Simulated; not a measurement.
```
O Rb
1.0
     0.00000    2.97108    2.97108
     2.97108    0.00000    2.97108
     2.97108    2.97108    0.00000
O Rb
1 2
Direct
  0.00000 0.00000 0.00000
  0.25000 0.25000 0.25000
  0.75000 0.75000 0.75000
```

PBE, hard PAW set made for 700 eV, wave cutoff 700 eV, 4×4×4 mesh, fixed fractional positions. The pressure is 27.1 GPa and the gap on the mesh 2.83 eV.

Problem. The cell is scaled evenly to 1.128 times its volume. What pressure and gap follow, and what mean bulk modulus do the two pressures imply?

Solution. 14.8 GPa, gap 2.47 eV; B = −ΔP/Δln V ≈ 102 GPa over this range.

The cell is a model at fixed atoms and needn't be the relaxed known crystal. Spin-orbit coupling is left out. The mesh is coarse, so these values aren't converged.
